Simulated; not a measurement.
The calculation used DFT PBE, scalar-relativistic, plane waves, PAW, and for the lanthanide a 4f-in-core norm-conserving potential. Settings: cutoff 770 eV, Γ-centred meshes spaced at most about 0.3 Å⁻¹, and about 0.25 Å⁻¹ or finer for metals (2π included), Gaussian smearing. No spin polarisation in the final relaxations.

All energies are static (0 K, no zero-point motion).

Two forms of ErZn were relaxed alike.

A.

```yaml
crystal:
  lattice:
    - [0.00000, 2.92468, 2.92468]
    - [2.92468, 0.00000, 2.92468]
    - [2.92468, 2.92468, 0.00000]
  atoms:
    - { symbol: Er, position: [0.00000, 0.00000, 0.00000] }
    - { symbol: Zn, position: [0.50000, 0.50000, 0.50000] }
```

B.

```yaml
crystal:
  lattice:
    - [3.52588, 0.00000, 0.00000]
    - [0.00000, 3.52588, 0.00000]
    - [0.00000, 0.00000, 3.52588]
  atoms:
    - { symbol: Er, position: [0.50000, 0.50000, 0.50000] }
    - { symbol: Zn, position: [0.00000, 0.00000, 0.00000] }
```

Question: Which form is favoured at zero pressure, and by what margin per atom?

Answer: B is lower, by 0.31 eV/atom. A has the rock salt type, space group Fm-3m (No. 225), 25.0 Å³/atom and no gap on its mesh; B has the caesium chloride type, space group Pm-3m (No. 221), 21.9 Å³/atom and no gap. Counting all near atoms (those within 1.25 times the shortest distance at each site; a plus sign parts nearer from farther groups), A has Er 6, Zn 6 and B has Er 8+6, Zn 8+6. The denser one is the lower, and pressure would at first widen the difference. In A, Er has 6 Zn at 2.92 Å and 12 Er at 4.14 Å; Zn is surrounded by 6 Er at 2.92 Å. In B, Er has 8 Zn at 3.05 Å and 6 Er at 3.53 Å; Zn is surrounded by 8 Er at 3.05 Å and 6 Zn at 3.53 Å. Both come from invented guesses.

Cells relaxed within their symmetry can be saddle points.

The lanthanide is trivalent by construction, without f bands, f moments or other valences.

Run times: of two of the runs behind this (PBE cell relaxation; inputs of 2 atoms), the shorter took 49 s of wall time and the longer 87 s, on one thread of Arm Neoverse V1. Launch command: `dft run input.yaml --threads 1 --pin off --max-ram 2560MiB --backend cpu --events-out ev --progress --plain --runs-dir out`. The hosts were shared, so the times are rough. The program was a development build.
